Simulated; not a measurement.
# Si3C3O: the cost of one run

Computed with an electronic-structure code (DFT PBE, scalar-relativistic, plane waves, PAW, unless a step's input says otherwise).

The COD entry's cell or inner coordinates are ideal or old and differ from later refinements, so a difference from it is no clean test against experiment.

3 further runs of the same task are left out: 1 that didn't finish, 2 set aside as unsound or not needed.

### 1 The structure to begin with

The structure is cubic, space group F-43m (No. 216). Conventional cell: a = 4.348 Å, b = 4.348 Å, c = 4.348 Å, α = 90.00°, β = 90.00°, γ = 90.00°. Si (site symmetry -43m) is surrounded by 4 C at 1.88 Å. C (site symmetry -43m) is surrounded by 4 Si at 1.88 Å.

Coordinates:

```xyz
2
Lattice="0.0000 2.1740 2.1740 2.1740 0.0000 2.1740 2.1740 2.1740 0.0000" Properties=species:S:1:pos:R:3 pbc="T T T"
Si    0.0000    0.0000    0.0000
C     3.2610    3.2610    3.2610
```

Source of the structure: the Crystallography Open Database.

### 6 Plan of the scan

Atoms count from 1 in the order of the input.

O is moved over the surface cell; relaxed at each place: the height of the adsorbate's atoms; substrate rigid; the origin of the map has the adsorbate above Si6.

The axes are (1) position of O7 along the first surface vector, from above Si6: 6 values from 0.000 to 0.833, periodic; (2) position of O7 along the second surface vector, from above Si6: 6 values from 0.000 to 0.833, periodic.

Relaxed at each point: the height of the adsorbate's atoms; substrate rigid. Points are written as (first, second).

The two vectors of the plane (Å): (3.097, 0.000, 0.000); (-1.548, 2.682, 0.000).

(The set-up runs are not shown.)

### 7 Point (0/6, 0/6) of the map's two axes

The input, input.yaml:

```yaml
crystal:
  lattice:
    - [3.0967390168, 0.0, 0.0]
    - [-1.5483695084, 2.6818546574, 0.0]
    - [0.0, 0.0, 21.1135577841]
  atoms:
    - { symbol: C, position: [0.0, 0.0, 0.1894517277] }
    - { symbol: Si, position: [0.3333333333, 0.6666666667, 0.2193907466] }
    - { symbol: C, position: [0.3333333333, 0.6666666667, 0.3092078032] }
    - { symbol: Si, position: [0.6666666667, 0.3333333333, 0.3368741981] }
    - { symbol: C, position: [0.6666666667, 0.3333333333, 0.4307637505] }
    - { symbol: Si, position: [0.0, 0.0, 0.4553262829] }
    - { symbol: O, position: [0.0, 0.0, 0.5396323017], spin: 2.0 }
basis:
  ecutwfc: 420
kpoints:
  mp_grid: { grid: [9, 9, 1] }
hamiltonian:
  xc: pbe
  pseudopotentials: { kind: paw, paw: { folder: soft_1 } }
scf:
  occupations: { method: gaussian, width: 0.05 }
output:
  forces: true
  eigenvalues: true
  populations: true
magnetization:
  spin_polarized: true
relax:
  adjacent_minimum: "off"
  f_tol: 0.025
  max_steps: 16
  constraints: [{ sites: [0, 1, 2, 3, 4, 5] }, { sites: [6], fix: xy }]
efield:
  axis: 3
  dipole_correction: true
  ramp_width: 0.04
```

Run with:

```sh
dft run input.yaml --threads 1 --pin off --max-ram 3072MiB --backend cpu --events-out ev --progress --plain --runs-dir out
```

Q: Estimate wall time and peak memory on 1 thread of Intel Xeon at 2.50GHz (Skylake/Cascade Lake), shared host.

About 2 min, with a peak of 0.44 GiB.
